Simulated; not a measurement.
# SnPbSe2: the cost of one run

Method: DFT PBE, scalar-relativistic, plane waves, PAW.

### 1 The system as given

Symmetry: Amm2, No. 38, orthorhombic system. Conventional cell: a = 4.336 Å, b = 4.347 Å, c = 12.263 Å, α = 90.00°, β = 90.00°, γ = 90.00°. Sn (site symmetry mm2) is surrounded by 5 Se at 2.75 to 3.08 Å. Pb (site symmetry mm2) has 5 Se at 2.75 to 3.08 Å as nearest neighbours. Se (site symmetry mm2) is surrounded by 1 Pb at 2.75 Å and 4 Sn at 3.08 Å. Se (site symmetry mm2) has 1 Sn at 2.75 Å and 4 Pb at 3.08 Å as nearest neighbours.

As a file:

```
CELL_PARAMETERS angstrom
4.33607 0.00000 0.00000
0.00000 2.17349 6.13170
0.00000 -2.17349 6.13170
ATOMIC_POSITIONS crystal
Sn 0.00000 0.87129 0.87129
Pb 0.50000 0.12871 0.12871
Se 0.50000 0.35327 0.35327
Se 0.00000 0.64673 0.64673
```

The start is an ordering of an alloy on its end members' structure types: elements ordered on the sites of the SnSe type, Pb/Sn on Sn (Amm2, No. 38).

### 2 Probe: one point on a coarse mesh

Contents of input.yaml:

```yaml
crystal:
  lattice:
    - [4.33607155, 0.0, 0.0]
    - [0.0, 2.17349316, 6.13169719]
    - [0.0, -2.17349316, 6.13169719]
  atoms:
    - { symbol: Sn, position: [0.0, 0.87128502, 0.87128502] }
    - { symbol: Pb, position: [0.5, 0.12871498, 0.12871498] }
    - { symbol: Se, position: [0.5, 0.35326804, 0.35326804] }
    - { symbol: Se, position: [0.0, 0.64673196, 0.64673196] }
basis:
  ecutwfc: 420
kpoints:
  mp_grid: { grid: [4, 4, 4] }
hamiltonian:
  xc: pbe
scf:
  occupations: { method: gaussian, width: 0.1 }
  lower_state_search: "off"
output:
  forces: true
  stress: true
  eigenvalues: true
```

Started as:

```bash
$ dft run input.yaml --threads 1 --pin off --max-ram 2560MiB --backend cpu --events-out ev --progress --plain --runs-dir out
```

Q: Estimate wall time and peak memory on 1 thread of Intel Xeon Platinum 8259CL at 2.50GHz (Skylake/Cascade Lake), shared host.

About 8 s, with a peak of 0.44 GiB.
